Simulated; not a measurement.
# ThI2 (fluorite): equation of state and elastic constants

One table from this session's results is given with a row withheld; the runs are named, their logs left out.

Program: an electronic-structure code. Level of theory: DFT PBEsol, scalar-relativistic, plane waves, PAW. These are calculated values, not measurements.

## The system as given

The structure is cubic, space group Fm-3m (No. 225). Conventional cell: a = 7.485 Å, b = 7.485 Å, c = 7.485 Å, α = 90.00°, β = 90.00°, γ = 90.00°. Around Th (site symmetry m-3m) lie 8 I at 3.24 Å. I (site symmetry -43m) is surrounded by 4 Th at 3.24 Å.

Coordinates:

```
Th I
1.0
     0.00000    3.74236    3.74236
     3.74236    0.00000    3.74236
     3.74236    3.74236    0.00000
Th I
1 2
Cartesian
  0.0000 0.0000 0.0000
  1.8712 1.8712 1.8712
  5.6135 5.6135 5.6135
```

An earlier run at PBEsol left this cell at 34.942 Å³/atom and 0.10 GPa (8×8×8 mesh).

Volume factors to run: 0.980, 1.020, 0.960, 1.040.

Set-up of the first run:

The input, input.yaml:

```yaml
crystal:
  lattice:
    - [0.0, 3.7172460689, 3.7172460689]
    - [3.7172460689, 0.0, 3.7172460689]
    - [3.7172460689, 3.7172460689, 0.0]
  atoms:
    - { symbol: Th, position: [0.0, 0.0, 0.0] }
    - { symbol: I, position: [0.25, 0.25, 0.25] }
    - { symbol: I, position: [0.75, 0.75, 0.75] }
basis:
  ecutwfc: 420
  ecutrho_ratio: 4
kpoints:
  mp_grid: { grid: [8, 8, 8] }
hamiltonian:
  xc: pbesol
scf:
  occupations: { method: gaussian, width: 0.05 }
output:
  forces: true
  stress: true
  eigenvalues: true
```

Among the steps run: Volume × 0.980; Scaling the volume by 1.020; At 0.960 of the relaxed volume; At 1.040 of the relaxed volume.

One of the session's tables, all rows but one given; the rest of the session is left out.

It belongs to the step «Energy and pressure against volume». 

| volume (Å³/atom) | energy (meV/atom) | pressure (GPa) |
| --- | --- | --- |
| 33.544 | 10.93 | 2.48 |
| 34.243 | 2.86 | 1.22 |
| 34.942 | 0.00 | 0.10 |
| 35.641 | ? | ? |
| 36.340 | 7.74 | -1.80 |

**Question.** Estimate the row for volume (Å³/atom) = 35.641.

Worked estimate for «energy (meV/atom)». A straight line through the neighbours (34.942, 0.00) and (36.340, 7.74) gives 0.00 + (7.74 − 0.00) × (35.641 − 34.942) / (36.340 − 34.942) = 3.87; a parabola fitted to 3 rows on both sides gives 1.63.

The run gave: energy (meV/atom): 1.79; pressure (GPa): -0.91. In «energy (meV/atom)» the line misses by +2.08 and the parabola by -0.16.

Wall times with 3 atoms in the input, where recorded: PBEsol single point (5 runs), 3.1 to 14 s each; PBEsol elastic-constant run, 72 s. They ran on 4 threads of Arm Neoverse N1. Launch command: `dft run input.yaml --threads 4 --pin off --max-ram 4096MiB --backend cpu --events-out ev --progress --plain --runs-dir out`. This isn't a like-for-like benchmark. The hosts were shared with other jobs. The program was a development build.
